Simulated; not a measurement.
Sb2TeO4: competing structures

Method: DFT PBE, scalar-relativistic, plane waves, PAW. Settings: cutoff 420 eV, Γ-centred meshes spaced at most about 0.3 Å⁻¹, and about 0.25 Å⁻¹ or finer for metals (2π included), Gaussian smearing. No spin polarisation.

Formation energies are uncorrected and refer to the elements' standard structures at the same level (O₂ as a molecule).

These are static total energies at zero pressure. Larger cells and other orderings weren't all tried, so the list isn't exhaustive. Weakly bound directions are ill-defined at this level, which has no dispersion term (C2/m at 19.1 Å³/atom, C2/m at 19.3 Å³/atom, P-3m1 at 18.9 Å³/atom, P-3m1 at 22.5 Å³/atom), and this can change margins and order among such cells. Spin–orbit coupling, which can matter for Sb and Te, is left out. Kohn–Sham gaps at this level usually fall short of measured ones. The missing spin–orbit coupling can work the other way here. The zero gap of C2/m at 19.3 Å³/atom, P-3m1 at 18.9 Å³/atom, P-3m1 at 22.5 Å³/atom may come from the functional, which often closes small gaps. The reference form of Te is held partly by dispersion forces, which this level lacks.

Invented guesses were relaxed alike, and ends that match in structure were merged. ΔE counts from the first row. Coordination counts O atoms around Sb and Te (those within 1.25 times the shortest such distance or 1.15 times the sum of covalent radii, 1.27 where that leaves under three; a plus sign parts nearer from farther groups; the shortest distance is added where it exceeds 1.18 times the sum of covalent radii). The ends were matched against large subsets of the Crystallography Open Database and the Materials Project, so a missing match doesn't prove that a structure is unreported.

```
#                         reached from  type and space group  atoms  Å³/atom           coordination  ΔE (meV/atom)  gap on mesh (eV)  in databases
1                 Rb2TeSe4 type (C2/m)         C2/m (No. 12)      7     19.1             Sb 4, Te 4              0              0.10      no match
2                   Ti2VS4 type (C2/m)         C2/m (No. 12)      7     19.3             Sb 4, Te 4             12              0.00      no match
3                          random cell       P-3m1 (No. 164)      7     18.9             Sb 3, Te 2            187              0.00      no match
4                          random cell         R32 (No. 155)      7     21.3           Sb 1+3, Te 3            201              0.44      no match
5  a cell proposed by chemical analogy       P-3m1 (No. 164)      7     22.5  Sb 6, Te 6 from 4.4 Å            242              0.00      no match
```

The lowest: Space group C2/m (No. 12), monoclinic, a = 11.085 Å, b = 5.469 Å, c = 4.619 Å, β = 107.6°. Sb has 4 O at 2.11–2.13 Å; Te is surrounded by 4 O at 2.27 Å; O is surrounded by 2 Sb at 2.11–2.13 Å and 1 Te at 2.27 Å. Its energy over the elements is −0.942 eV/atom. It lies below the elements, which doesn't yet make it stable against other compounds or structures. An observed structure of this formula, if there is one, may be missing.

```
Sb Te O
1.0
     5.54259   -2.73462    0.00000
     5.54259    2.73462    0.00000
    -1.39536    0.00000    4.40322
Sb Te O
2 1 4
Direct
  0.67982 0.67982 0.59779
  0.32018 0.32018 0.40221
  0.00000 0.00000 0.00000
  0.59173 0.07995 0.75334
  0.07995 0.59173 0.75334
  0.40827 0.92005 0.24666
  0.92005 0.40827 0.24666
```

The second: Space group C2/m (No. 12), monoclinic, a = 9.226 Å, b = 3.941 Å, c = 7.923 Å, β = 110.0°. Sb has 4 O at 2.01–2.12 Å; around Te lie 4 O at 2.37 Å; O on its first site is surrounded by 3 Sb at 2.10–2.12 Å, 2 O at 2.46 Å and 2 O at 2.76 Å; around O on its second site lie 1 Sb at 2.01 Å, 2 Te at 2.37 Å and 3 O at 2.65–2.76 Å. Counting O atoms around Sb and Te, the first and the second both have Sb 4, Te 4. Cells relaxed within their symmetry can be saddle points.

Space group C2/m (No. 12). a = 9.226 Å, b = 3.941 Å, c = 7.923 Å, α = 90.00°, β = 110.00°, γ = 90.00°
```tsv
atom	site	symmetry	x	y	z
Sb	4i	m	0.7883	0.0000	0.3425
Te	2a	2/m	0.0000	0.0000	0.0000
O	4i	m	0.7640	0.0000	0.5969
O	4i	m	0.5682	0.0000	0.1769
```

Some structure types and database cells were kept out of the candidates from the start, so a known form may be missing.
